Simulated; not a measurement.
Input

```yaml
crystal:
  lattice:
    - [0.0, 2.895779072, 2.895779072]
    - [2.895779072, 0.0, 2.895779072]
    - [2.895779072, 2.895779072, 0.0]
  atoms:
    - { symbol: Nb, position: [0.125, 0.125, 0.125] }
    - { symbol: Nb, position: [0.875, 0.875, 0.875] }
hamiltonian:
  xc: blyp
  pseudopotentials:
    kind: paw
    paw:
      Nb: "pseudopotentials/Nb.paw"
basis:
  ecutwfc: 420
  fft_grid_basis: typed
kpoints:
  mp_grid: { grid: [10, 10, 10], shift: [0, 0, 0] }
magnetization:
  spin_polarized: false
scf:
  occupations: { method: fermi_dirac, width: 0.1 }
  lower_state_search: "off"
output:
  stress: true
  write_density: true
  write_potential: true
  elf: true
  volumetric_format: npy
```

and its output:

```
Engine: dft, x86_64-unknown-linux-gnu
Pseudopotentials: kind: paw
Pseudopotential: Nb, paw, valence charge 13, recommended cutoff 420 eV (normal) 
Functional definition: BLYP
  parameter beta = 0.0042
  parameter a = 0.04918
  parameter b = 0.132
  parameter c = 0.2533
  parameter d = 0.349
  exchange = b88_x(beta = beta)
  correlation = lyp_c(a = a, b = b, c = c, d = d)
Crystal: 2 atoms, lattice volume = 48.565 Å³
Basis set: ecut = 420 eV, 941 PW (Γ), exchange–correlation on 60×60×60 points (8 copies of the dense FFT grid, shifted against one another)
Bands: 17, of which v1, the nominal top of the filled ones, is band 13 counted from 1 (12 counted from 0)
Symmetry: 48 space group operations
Space group: Fd-3m (ITA 227), of the structure as read, at distance tolerance 3.6e-5 Å
k-points: 47 of 1000
Non-local potential: Nb, projectors of the file, l = 0: 3, l = 1: 2, l = 2: 2, l = 3: 1
PAW form: soft (Blöchl's): semilocal exchange-correlation on the pseudo side does not see the compensation charge
PAW frozen core: Nb, regenerated for the run's functional, and the local potential with it (the file was generated under x = pbe(κ = 0.804, μ = 0.2195149727645171), c = pbe(β = 0.06672455060314922))
PAW one-centre angular grid: Nb, 590 points (default); XC on 64 Gauss nodes
Initial density: superposition of atomic densities (neutral atoms: chi_scale 0, normalization atom), corrected by the library's trained network
Initial wavefunctions: pseudopotential atomic-orbital guess
Functional: x = b88, c = lyp
SCF iter   1: F=—  HF=-9125.978720 eV  |F-HF|=—  |Δ(HF+E_count)|=         —  Δρ=8.67e-3  dr2=5.50e-2  ethr=1.77e-3  ⟨swp⟩=5.1  Hψ=4005  notcnv=0
SCF iter   2: F=—  HF=-9125.972262 eV  |F-HF|=—  |Δ(HF+E_count)|=   6.46e-3  Δρ=5.45e-3  dr2=2.27e-2  ethr=2.12e-4  ⟨swp⟩=1.0  Hψ=1175  notcnv=0
SCF iter   3: F=—  HF=-9125.969654 eV  |F-HF|=—  |Δ(HF+E_count)|=   2.61e-3  Δρ=1.09e-3  dr2=8.37e-4  ethr=8.72e-5  ⟨swp⟩=2.0  Hψ=1044  notcnv=0
SCF iter   4: F=—  HF=-9125.969910 eV  |F-HF|=—  |Δ(HF+E_count)|=   2.56e-4  Δρ=2.90e-4  dr2=3.83e-5  ethr=3.22e-6  ⟨swp⟩=2.0  Hψ=1007  notcnv=0
SCF iter   5: F=—  HF=-9125.969967 eV  |F-HF|=—  |Δ(HF+E_count)|=   5.76e-5  Δρ=5.47e-5  dr2=1.14e-6  ethr=1.47e-7  ⟨swp⟩=2.0  Hψ=1018  notcnv=0
SCF iter   6: F=-9125.969971 eV  HF=-9125.969971 eV  |F-HF|=2.08e-7  |Δ(HF+E_count)|=   3.40e-6  Δρ=1.24e-5  dr2=5.01e-8  ethr=3.85e-10  ⟨swp⟩=9.4  Hψ=5613  notcnv=0
SCF 1 converged in 6 iterations: F = -9125.969971 eV  dr2 = 5.01e-8
SCF converged after 6 iterations
Free energy (F): -9125.969971 eV
Harris-Foulkes:  -9125.969971 eV  (|F-HF|=2.08e-7)
Internal energy: -9125.864341 eV  (E = F + TS)
E sigma→0 (E₀):  -9125.917156 eV
Entropy (-TS):   -0.105630 eV (-52.815 meV/atom)
Fermi energy:    12.778838 eV
--- Per-component energies (eV) ---
  E_band       = -262.821926
  E_kinetic    = 796.506513
  E_local      = -2091.790990  (includes V_loc(G=0)·N_el)
  E_nonlocal   = 250.211158
  E_hartree    = 708.848572
  E_xc         = -344.173599
  E_vxc        = -416.352163  (∫ρ·V_xc dr)
  E_paw        = -6182.174651  (= ΣΔE_a)
  E_vpaw       = -219.095104  (= ΣTr[D̂ρ^β])
  E_aug_tail   = 0.000019  (compensation charges beyond the density's cutoff)
  E_ewald      = -2263.464969
  E_core_change = 0.173607  (= ΣΔE_core)
  E_smearing   = -0.105630  (= −TS)
  E_closure    = 0.000000  (closes the sum)
  Σ components = -9125.969971   (vs F -9125.969971, Δ=0.00e0)
--- Stress (GPa, compression-positive) ---
        9.489604      -0.000000       0.000000
       -0.000000       9.489604      -0.000000
        0.000000      -0.000000       9.489604
  P = ⅓ Tr σ = 9.4896 GPa (94.896 kbar)
--- Band table (eV; the first three rows and the last of 47) ---
  k-point 0: bands = ["-41.7762", "-40.9401", "-18.2104", "-18.2104", "-18.2104", "-16.9245", "-16.9245", "-16.9245", "8.3716", "11.1243", "11.1243", "12.2100", "12.2100", "12.2100", "14.7541", "14.7541", "14.7541"]
  k-point 1: bands = ["-41.7616", "-40.9561", "-18.2271", "-18.2271", "-18.2105", "-16.9236", "-16.9059", "-16.9059", "8.5507", "11.0408", "11.0408", "12.1921", "12.3739", "12.3739", "14.4800", "14.7178", "14.7178"]
  k-point 2: bands = ["-41.7203", "-41.0009", "-18.2689", "-18.2689", "-18.2119", "-16.9199", "-16.8591", "-16.8591", "9.0500", "10.9463", "10.9463", "12.1688", "12.5953", "12.5953", "13.8327", "14.7378", "14.7378"]
  k-point 46: bands = ["-41.3676", "-41.3676", "-18.5321", "-18.5321", "-17.5614", "-17.5614", "-16.5742", "-16.5742", "10.1260", "10.1260", "12.3065", "12.3065", "13.4465", "13.4465", "13.6940", "13.6940", "17.8621"]
```

Run time: the BLYP equation of state behind this (2 atoms in its input) took 2.1 s of wall time on 2 threads (processor not recorded). The program was a development build.
